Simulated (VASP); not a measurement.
Here is a VASP 6.6.1 calculation.

Contents of POSCAR:

```
CdTe
1.0
   -0.1287693517      3.2584402963      3.2584402963
    3.2584402963     -0.1287693517      3.2584402963
    3.2584402963      3.2584402963     -0.1287693517
Cd Te
1 1
Direct
   -0.0037214991     -0.0037214991     -0.0037214991
    0.2537214991      0.2537214991      0.2537214991
```

File INCAR.step1:

```
SYSTEM = CdTe
ALGO = Normal
EDIFF = 1E-5
ENCUT = 520
GGA = PE
ISIF = 2
ISMEAR = 0
LASPH = .True.
LCHARG = .False.
LREAL = .False.
LWAVE = .True.
NBANDS = 16
NELM = 100
PREC = Accurate
SIGMA = 0.01
```

Contents of INCAR.step2:

```
SYSTEM = CdTe
ALGO = Normal
EDIFF = 1E-7
ENCUT = 520
GGA = PE
HFSCREEN = 0.2079
ISIF = 2
ISMEAR = 0
ISTART = 1
LASPH = .True.
LCHARG = .False.
LHFCALC = .True.
LREAL = .False.
LWAVE = .False.
NBANDS = 16
NELM = 100
PREC = Accurate
PRECFOCK = Normal
SIGMA = 0.01
```

KPOINTS

```
k-points
0
Gamma
  4 4 4
  0 0 0
```

Potentials or basis: VASP PAW PBE potentials, release 64 (Cd, Te).

Launch:

```sh
$ cat potpaw_PBE.64/Cd/POTCAR potpaw_PBE.64/Te/POTCAR > POTCAR
$ cp INCAR.step1 INCAR
$ mpirun -np 1 vasp_std > vasp.out
$ cp INCAR.step2 INCAR
$ mpirun -np 1 vasp_std > vasp.out
```

Problem. Estimate the largest force.

Solution. 0.017 eV/Å.

Problem. Estimate the band gap on the k mesh.

Solution. 1.16 eV, direct.

Problem. Predict the pressure.

Solution. -1.2 GPa.

Stress tensor (GPa, compression positive):
```
-1.20  0.73  0.73
 0.73 -1.20  0.73
 0.73  0.73 -1.20
```

Caveat: the PAW data sets were made with another functional, which shifts forces and pressure a little; spin-orbit coupling is left out, which moves the levels of the heavy elements.

Timing: the HSE06 single point behind this (2 atoms in its input) took 28 min of wall time on one MPI rank of Intel Xeon Platinum 8488C (Sapphire Rapids). The host was shared with other jobs.
